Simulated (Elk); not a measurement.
# Turning relativity up and down in Au (fcc type)

```xyz
1
Lattice="0.0000 2.0782 2.0782 2.0782 0.0000 2.0782 2.0782 2.0782 0.0000" Properties=species:S:1:pos:R:3 pbc="T T T"
Au    0.0000    0.0000    0.0000
```

The cell is held at a set volume and isn't relaxed, so it needn't be at zero pressure.

All numbers are PBE results (scalar-relativistic) from Elk 11.2.3 (with local patches), with a Γ-centred 18×18×18 k mesh, Fermi–Dirac smearing of 0.082 eV, R·Kmax = 7.5, lmax = 8, sphere radii Au 2.56 bohr, no spin polarisation. Methods: all-electron APW+lo with Dirac cores.

Spin–orbit coupling is left out of the bands (the Dirac cores keep it), which matters for the heavy atoms. Elk's basis wasn't converged run by run.

The speed of light is multiplied by the factor in the first column at a fixed cell: 100 is the non-relativistic limit, and factors under 1 make relativity stronger than in nature. Core levels are depths below the Fermi level (valence top where gapped). The bcc partner has the same volume and radius and a 16×16×16 mesh; energies are extrapolated to zero smearing.

```json
{"c/c0": "0.85", "Au 5s (eV)": "118.6", "Au 4p splitting (eV)": "151.91", "E(fcc) − E(bcc) (meV/atom)": "27.1", "sphere electrons − Z, Au": "?"}
{"c/c0": "0.9", "Au 5s (eV)": "113.0", "Au 4p splitting (eV)": "128.99", "E(fcc) − E(bcc) (meV/atom)": "3.4", "sphere electrons − Z, Au": "-1.453"}
{"c/c0": "1", "Au 5s (eV)": "105.3", "Au 4p splitting (eV)": "97.17", "E(fcc) − E(bcc) (meV/atom)": "-20.9", "sphere electrons − Z, Au": "-1.447"}
{"c/c0": "1.15", "Au 5s (eV)": "98.3", "Au 4p splitting (eV)": "68.49", "E(fcc) − E(bcc) (meV/atom)": "-37.6", "sphere electrons − Z, Au": "-1.437"}
{"c/c0": "100", "Au 5s (eV)": "81.6", "Au 4p splitting (eV)": "0.01", "E(fcc) − E(bcc) (meV/atom)": "-54.2", "sphere electrons − Z, Au": "-1.400"}
```

(1) Give the missing entry: row "0.85", column "sphere electrons − Z, Au".

(2) How does the Au 4p splitting scale with c?

## Answers

(1) -1.456.

(2) From c/c0 = 0.85 to 1.15 it falls from 151.91 to 68.49 eV, a power of c^-2.64. First-order theory gives c^−2; the excess comes from higher orders in (Z/c)², which pull the p1/2 state in.

Cost: 10 timed runs behind this needed 29 to 59 s of wall time each (median 39 s), on one thread of Arm Neoverse V1. Launch command: `OMP_NUM_THREADS=1 elk`. The hosts were shared with other jobs.
